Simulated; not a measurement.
This log comes from an electronic-structure code, run on Y2Sc4O9 on the sites of the B-type structure (relaxed group C2/m). Cell and atoms come from a relaxation with r2SCAN.

The cell:
```cif
data_structure
_symmetry_space_group_name_H-M 'P 1'
_symmetry_Int_Tables_number 1
_cell_length_a 7.0269
_cell_length_b 7.0269
_cell_length_c 8.1756
_cell_angle_alpha 101.287
_cell_angle_beta 101.287
_cell_angle_gamma 26.978
_cell_volume 179.39
loop_
_atom_site_label
_atom_site_type_symbol
_atom_site_fract_x
_atom_site_fract_y
_atom_site_fract_z
_atom_site_occupancy
Y1 Y 0.63414 0.63414 0.48351 1
Y2 Y 0.36586 0.36586 0.51649 1
Sc1 Sc 0.02998 0.02998 0.82365 1
Sc2 Sc 0.69218 0.69218 0.13084 1
Sc3 Sc 0.30782 0.30782 0.86916 1
Sc4 Sc 0.97002 0.97002 0.17635 1
O1 O 0.12287 0.12287 0.26864 1
O2 O 0.82584 0.82584 0.03369 1
O3 O 0.78436 0.78436 0.36747 1
O4 O 0.46743 0.46743 0.32992 1
O5 O 0.53257 0.53257 0.67008 1
O6 O 0.50000 0.50000 0.00000 1
O7 O 0.17416 0.17416 0.96631 1
O8 O 0.21564 0.21564 0.63253 1
O9 O 0.87713 0.87713 0.73136 1
```

Main lines of the log:
```
scf.n_extra_bands = 7 over 60 filled bands (N_el = 120.0): the run solves 67 bands
Functional definition: PBE
  parameter kappa = 0.804
  parameter beta = 0.06672455060314922
  exchange = pbe_x(kappa = kappa, mu = beta*pi^2/3)
  correlation = pbe_c(beta = beta)
Crystal: 15 atoms, lattice volume = 179.390 Å³
Basis set: ecut = 420 eV, 3525 PW (Γ), FFT grids on a1−a2, a2, a3
Symmetry: 4 space group operations
Space group: C2/m (ITA 12)
k-points: 78 of 256
preconditioner: auto → Resta (q_TF=auto, 2.551 Å⁻¹)  ε∞=4.1  [insulator: Δε(μ)=3.491 eV  σ=0.020 eV  ℏωp=28.8 eV]
SCF converged after 7 iterations
Free energy (F): -21377.648225 eV
Fermi energy:    11.267209 eV
--- Per-component energies (eV) ---
  E_band       = -649.700791
  E_kinetic    = 3256.445023
  E_local      = -6702.090527
  E_nonlocal   = 844.147353
  E_hartree    = 2310.480053
  E_xc         = -1445.857693
  E_vxc        = -1785.835429
  E_paw        = -10890.052883
  E_vpaw       = -883.354815
  E_ewald      = -8750.741805
--- Forces (eV/Å), atoms counted from 1 ---
  atom   1  Y     -0.02392      0.00000    -0.00106
  atom   2  Y       0.02392      0.00000      0.00106
  atom   3  Sc      0.00150      0.00000    -0.01619
  atom   4  Sc    -0.00295      0.00000    -0.01061
  atom   5  Sc      0.00295      0.00000      0.01061
  atom   6  Sc    -0.00150      0.00000      0.01619
  atom   7  O       0.03192      0.00000      0.03675
  atom   8  O     -0.02045      0.00000      0.01196
  atom   9  O       0.03684      0.00000    -0.00161
  atom  10  O     -0.02049      0.00000      0.03858
  atom  11  O       0.02049      0.00000    -0.03858
  atom  12  O       0.00000      0.00000      0.00000
  atom  13  O       0.02045      0.00000    -0.01196
  atom  14  O     -0.03684      0.00000      0.00161
  atom  15  O     -0.03192      0.00000    -0.03675
--- Stress (GPa, compression-positive) ---
        3.133215       0.000000      -0.023609
        0.000000       3.122208       0.000000
       -0.023608       0.000000       3.036440
  P = ⅓ Tr σ = 3.0973 GPa (30.973 kbar)
--- Band table (eV; the first three rows and the last of 78) ---
  k-point 0: bands = […, 8.7900, 9.0053, 9.0297, 9.1008, 9.3749, 9.5155, 13.2170, 13.6742, 13.8217, 14.3507, …]
  k-point 1: bands = […, 8.7653, 8.8507, 8.9814, 9.1570, 9.2007, 9.4705, 13.2810, 13.6432, 13.8538, 14.3284, …]
  k-point 2: bands = […, 8.6773, 8.7230, 8.9080, 8.9180, 9.2973, 9.3906, 13.3658, 13.6407, 13.8168, 14.2909, …]
  k-point 77: bands = […, 8.5276, 8.6631, 8.9796, 9.0602, 9.1285, 9.3613, 13.2891, 13.4443, 13.9274, 14.5581, …]
```

**Question.** What input produced it? Give the YAML, leaving the band path aside.

**Answer.**
```yaml
crystal:
  # lattice and atoms as above
kpoints:
  mp_grid: { grid: [8, 8, 4] }
hamiltonian:
  xc: pbe
scf:
  occupations: { method: fermi_dirac, width: 0.02 }
  n_extra_bands: 7
output:
  forces: true
  stress: true
  eigenvalues: true
```
A single point prints forces and stress when the output block asks for them. Keys that only write grids to files are left aside. This is the file that was run; thresholds and some counts can't be read off the log exactly.

It took 6.2 s on 1 × NVIDIA H100 80GB HBM3 with 2 threads of AMD EPYC 7R13 Processor (Zen 3), on a shared host, load about 2.0 per core; peak host memory 1.6 GiB.

The structure was generated, not taken from experiment, and needn't be the ground state; spin polarisation is off.
